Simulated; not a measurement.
## Two states of MoBrO

```
CELL_PARAMETERS angstrom
3.95920 0.00127 -0.00004
0.00113 3.54495 -0.00010
-0.00008 -0.00024 8.83558
ATOMIC_POSITIONS crystal
Mo 0.26355 0.24503 0.09135
Mo 0.74174 0.74483 0.88536
O 0.27809 0.76177 0.95077
O 0.76071 0.29458 0.03954
Br 0.26422 0.77646 0.31316
Br 0.72674 0.21660 0.66178
```

Level: r2SCAN; 500 eV; 5×5×2 (shifted by 0, 0.5, 0.5 steps) mesh; fermi-dirac occupations (width 0.0589 eV); the program, fixed geometry.

State A: Mo1 along (0.00, 0.00, 1.00), Mo2 along (0.00, 0.00, -1.00) (spinors with spin-orbit coupling). State B: Mo1 along (-0.61, -0.12, -0.79), Mo2 along (-0.61, -0.12, -0.79) (spinors with spin-orbit coupling).

Q: Compare the two self-consistent states.

A: State A is lower by 26.8 meV an atom at zero smearing.

```csv
state,free energy (meV/atom),largest moment in a small sphere (μB),net moment (μB/cell),gap on mesh (eV),pressure (GPa),largest force (eV/Å)
A,0.0,1.91,0.00,0.85,2.5,2.19
B,26.7,2.03,5.98,0.36,3.6,2.54
```

Origin: a cell with some sites substituted, so it need not be a known compound. Caveats: an odd or shifted mesh can miss the band edges, so this level's true gap may be smaller; atoms or cell far from equilibrium.

Run times: of two timed runs behind this (inputs of 6 atoms), the shorter took 2.4 min of wall time and the longer 3.5 min, on 2 threads of Arm Neoverse V2. Launch command: `dft run input.yaml --threads 2 --pin off --max-ram 5120MiB --backend cpu --events-out ev --progress --plain --runs-dir out`. The hosts were shared, and the program was a development build.
